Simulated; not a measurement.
# YN: the cell at several levels of theory

The task here is to estimate one member of a computed series from the others.

Program: an electronic-structure code. PAW datasets, plane waves, zero pressure. The cell comes from a prototype generator: it can be a known phase or a hypothetical one. Spin polarisation is off.

## The cell

This is the cell as the run starts from it, not yet at rest; its lengths are not the crystal's.

It is hexagonal, P6_3/mmc (No. 194); a = 4.233 Å, c = 5.291 Å in the conventional setting, 20.53 Å³ an atom. Near Y stand 5 N at 2.44–2.65 Å; near N stand 5 Y at 2.44–2.65 Å.

As a file:

```cif
data_structure
_symmetry_space_group_name_H-M 'P6_3/mmc'
_symmetry_Int_Tables_number 194
_cell_length_a 4.2331
_cell_length_b 4.2331
_cell_length_c 5.2911
_cell_angle_alpha 90.000
_cell_angle_beta 90.000
_cell_angle_gamma 120.000
_cell_volume 82.11
loop_
_atom_site_label
_atom_site_type_symbol
_atom_site_symmetry_multiplicity
_atom_site_Wyckoff_symbol
_atom_site_fract_x
_atom_site_fract_y
_atom_site_fract_z
_atom_site_occupancy
Y1 Y 2 c 0.33333 0.66667 0.25000 1
N1 N 2 d 0.66667 0.33333 0.25000 1
```

The first run:

Contents of input.yaml:

```yaml
crystal:
  lattice:
    - [4.2331294371, 0.0, 0.0]
    - [-2.1165647185, 3.66599763, 0.0]
    - [0.0, 0.0, 5.2911306]
  atoms:
    - { symbol: "Y", position: [0.3333333333, 0.6666666667, 0.25] }
    - { symbol: "Y", position: [0.6666666667, 0.3333333333, 0.75] }
    - { symbol: "N", position: [0.6666666667, 0.3333333333, 0.25] }
    - { symbol: "N", position: [0.3333333333, 0.6666666667, 0.75] }
kpoints:
  mp_grid: { grid: [6, 6, 4] }
hamiltonian:
  xc: pbe
scf:
  occupations: { method: fermi_dirac, width: 0.02 }
relax:
  f_tol: 0.005
  cell: {}
```

Among the steps run: Relaxing with PBE; Relaxing with r2SCAN; PBEsol: cell and atoms; LDA: cell and atoms; Relaxation with HSE06.

One of the session's tables, all rows but one given; the rest of the session is left out.

| level | a (Å) | c (Å) | volume (Å³/atom) |
| --- | --- | --- | --- |
| PBE | 4.027 | 4.917 | 17.264 |
| r2SCAN | ? | ? | ? |
| PBEsol | 3.989 | 4.866 | 16.766 |
| LDA | 3.960 | 4.828 | 16.396 |
| HSE06 | 4.010 | 4.887 | 17.010 |

Estimate the missing values for r2SCAN.

**Answer.** a (Å): 4.019; c (Å): 4.904; volume (Å³/atom): 17.150. In the column «a (Å)» it lies between HSE06 (4.010) and PBE (4.027).

What this shows: From the start to the first minimum the volume moved by -15.9 %. The volume runs from LDA (least) to PBE (most), a spread of 5.3 %, or 1.7 % in length if all axes shared it alike. The meshes differ: PBE 6×6×4, r2SCAN 6×6×6, PBEsol 6×6×6, LDA 6×6×6, HSE06 6×6×4.

Wall times with 4 atoms in the input: PBEsol relaxation, 8.5 s; LDA relaxation, 8.8 s; PBE relaxation, 12 s; r2SCAN relaxation, 17 s; HSE06 relaxation, 2.2 min. They ran on 2 threads (processor not recorded). Each time covers all that its run computed. The program was a development build.
